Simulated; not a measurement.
Method: DFT PBE, scalar-relativistic, plane waves, PAW. All cells share a 420 eV cutoff and Γ-centred k meshes spaced at most about 0.3 Å⁻¹ (about 0.25 or finer for metals, 2π included). No spin polarisation in the final relaxations.

Each of these unrelaxed guesses is relaxed in cell and atoms within its symmetry. A guess keeps its type if space group and coordination stay and the shape of the cell changes little (axis ratios within about 15 %, angles within 6°); the volume may change.

1. Lu4ZrO

```cif
data_structure
_symmetry_space_group_name_H-M 'Cmmm'
_symmetry_Int_Tables_number 65
_cell_length_a 5.6381
_cell_length_b 9.4916
_cell_length_c 4.4581
_cell_angle_alpha 90.000
_cell_angle_beta 90.000
_cell_angle_gamma 90.000
_cell_volume 238.57
loop_
_atom_site_label
_atom_site_type_symbol
_atom_site_symmetry_multiplicity
_atom_site_Wyckoff_symbol
_atom_site_fract_x
_atom_site_fract_y
_atom_site_fract_z
_atom_site_occupancy
Lu1 Lu 4 i 0.50000 0.33360 0.00000 1
Lu2 Lu 4 f 0.25000 0.25000 0.50000 1
Zr1 Zr 2 b 0.50000 0.00000 0.00000 1
O1 O 2 d 0.00000 0.00000 0.50000 1
```

2. BaZrO2

```cif
data_structure
_symmetry_space_group_name_H-M 'P4/mmm'
_symmetry_Int_Tables_number 123
_cell_length_a 3.4648
_cell_length_b 3.4648
_cell_length_c 4.8867
_cell_angle_alpha 90.000
_cell_angle_beta 90.000
_cell_angle_gamma 90.000
_cell_volume 58.66
loop_
_atom_site_label
_atom_site_type_symbol
_atom_site_symmetry_multiplicity
_atom_site_Wyckoff_symbol
_atom_site_fract_x
_atom_site_fract_y
_atom_site_fract_z
_atom_site_occupancy
Ba1 Ba 1 d 0.50000 0.50000 0.50000 1
Zr1 Zr 1 a 0.00000 0.00000 0.00000 1
O1 O 1 c 0.50000 0.50000 0.00000 1
O2 O 1 b 0.00000 0.00000 0.50000 1
```

3. Zr3MoS (collinear spin from parallel moments)

```cif
data_structure
_symmetry_space_group_name_H-M 'P4/mmm'
_symmetry_Int_Tables_number 123
_cell_length_a 4.2105
_cell_length_b 4.2105
_cell_length_c 6.0508
_cell_angle_alpha 90.000
_cell_angle_beta 90.000
_cell_angle_gamma 90.000
_cell_volume 107.27
loop_
_atom_site_label
_atom_site_type_symbol
_atom_site_symmetry_multiplicity
_atom_site_Wyckoff_symbol
_atom_site_fract_x
_atom_site_fract_y
_atom_site_fract_z
_atom_site_occupancy
Zr1 Zr 2 g 0.00000 0.00000 0.69413 1
Zr2 Zr 1 c 0.50000 0.50000 0.00000 1
Mo1 Mo 1 d 0.50000 0.50000 0.50000 1
S1 S 1 a 0.00000 0.00000 0.00000 1
```

4. Te3Pb5Se2

```cif
data_structure
_symmetry_space_group_name_H-M 'I4/mmm'
_symmetry_Int_Tables_number 139
_cell_length_a 4.4671
_cell_length_b 4.4671
_cell_length_c 31.5875
_cell_angle_alpha 90.000
_cell_angle_beta 90.000
_cell_angle_gamma 90.000
_cell_volume 630.34
loop_
_atom_site_label
_atom_site_type_symbol
_atom_site_symmetry_multiplicity
_atom_site_Wyckoff_symbol
_atom_site_fract_x
_atom_site_fract_y
_atom_site_fract_z
_atom_site_occupancy
Te1 Te 4 e 0.00000 0.00000 0.40000 1
Te2 Te 2 a 0.00000 0.00000 0.00000 1
Pb1 Pb 4 e 0.50000 0.50000 0.20000 1
Pb2 Pb 4 e 0.50000 0.50000 0.40000 1
Pb3 Pb 2 b 0.50000 0.50000 0.00000 1
Se1 Se 4 e 0.50000 0.50000 0.30000 1
```

5. YLu2F3

```cif
data_structure
_symmetry_space_group_name_H-M 'R-3m:H'
_symmetry_Int_Tables_number 166
_cell_length_a 5.3744
_cell_length_b 5.3744
_cell_length_c 12.9757
_cell_angle_alpha 90.000
_cell_angle_beta 90.000
_cell_angle_gamma 120.000
_cell_volume 324.58
loop_
_atom_site_label
_atom_site_type_symbol
_atom_site_symmetry_multiplicity
_atom_site_Wyckoff_symbol
_atom_site_fract_x
_atom_site_fract_y
_atom_site_fract_z
_atom_site_occupancy
Y1 Y 3 b 0.33333 0.66667 0.16667 1
Lu1 Lu 6 c 0.33333 0.66667 0.79022 1
F1 F 9 e 0.00000 0.50000 0.00000 1
```

Task: Which keep their type?

Result: Guesses 2 and 4 keep their type.

| guess | kept | start group | end group | V start (Å³/atom) | V end | b/a and c/a, end over start | nearest neighbours start | nearest neighbours end |
| --- | --- | --- | --- | --- | --- | --- | --- | --- |
| 1 | no | Cmmm | Cmmm | 19.9 | 23.6 | 0.75, 1.13 | Lu 6/8, O 8, Zr 18 | Lu 2, O 4, Zr 2 |
| 2 | yes | P4/mmm | P4/mmm | 14.7 | 16.4 | 1.00, 1.00 | Ba 6, O 6, Zr 6 | Ba 6, O 6, Zr 6 |
| 3 | no | P4/mmm | P4/mmm | 21.5 | 20.2 | 1.00, 1.61 | Mo 10, S 2, Zr 1/6 | Mo 8, S 6, Zr 4/5 |
| 4 | yes | I4/mmm | I4/mmm | 31.5 | 33.4 | 1.00, 1.00 | Pb 6, Se 6, Te 6 | Pb 6, Se 6, Te 6 |
| 5 | no | R-3m | R-3m | 18.0 | 22.4 | 1.00, 1.02 | F 6, Lu 16, Y 6 | F 2, Lu 3, Y 6 |

Neighbours count within 15 % of an atom's shortest distance; end groups are read at 0.02 Å (0.05 Å in metals).

Spin–orbit coupling, which can matter for Pb and Te, is left out. A magnetic state wasn't ruled out in cells without spin, among them Lu4ZrO Cmmm. Cells relaxed within their symmetry can be saddle points.

In counts of neighbours, a slash parts the counts of unlike sites.

Timing: 5 of the runs behind this (PBE cell relaxation; inputs of 4 to 10 atoms) took 78 s to 12 min of wall time each (median 7.5 min), on 1 to 4 threads of Arm Neoverse V1. Launch command of the longest: `dft run input.yaml --threads 1 --pin off --max-ram 2560MiB --backend cpu --events-out ev --progress --plain --runs-dir out`. The hosts were shared, and the program was a development build.
